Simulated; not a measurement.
## ThRhSi in the BaPtSb-type structure

Method: PBEsol, scalar-relativistic; no spin polarisation; PAW, 420 eV, Γ-centred 8×8×8 mesh, 0.05 eV Gaussian smearing. The datasets are the program's generated set soft_2.

```xyz
3
Lattice="4.2122 0.0000 0.0000 -2.1061 3.6479 0.0000 0.0000 0.0000 3.9289" Properties=species:S:1:pos:R:3 pbc="T T T"
Th    0.0000    0.0000    0.0000
Rh    2.1061    1.2160    1.9645
Si    0.0000    2.4319    1.9645
```

The start was a prototype's sites filled with these elements, not a measured cell.

The cell above was scaled in volume, and shape and atoms were relaxed at each volume within its symmetry. Energies are counted from the cell above.

Cell and atoms are those of this level's equilibrium.

| V (Å³/atom) | ΔE (meV/atom) | P (GPa) |
| --- | --- | --- |
| 19.32 | 10.4 | 4.6 |
| 19.72 | 2.3 | 2.0 |
| 20.12 | 0.0 | 0.0 |
| 20.53 | 3.5 | -2.6 |
| 20.93 | 13.1 | -4.8 |

(1) Can a bulk modulus be trusted from these points?

Answer:

(1) No. The energies are smooth (scatter 0.02 meV/atom), but the fit's B0′ of -1.8 is out of the usual range: the curve is too flat or too lopsided over this range, or mesh noise enters, and a third-order form can't fix it.

These numbers lack spin–orbit coupling. The cell is a metal with an odd number of electrons, and spin polarisation wasn't tried.

Wall times with 3 atoms in the input, where recorded: PBEsol fixed-volume relaxation (4 runs), 8.1 to 13 s each; PBEsol single point, 11 s. They ran on 4 threads of Arm Neoverse V2. Launch command: `dft run input.yaml --threads 4 --pin off --max-ram 4096MiB --backend cpu --events-out ev --progress --plain --runs-dir out`. This isn't a like-for-like benchmark. The hosts were shared with other jobs. The program was a development build.
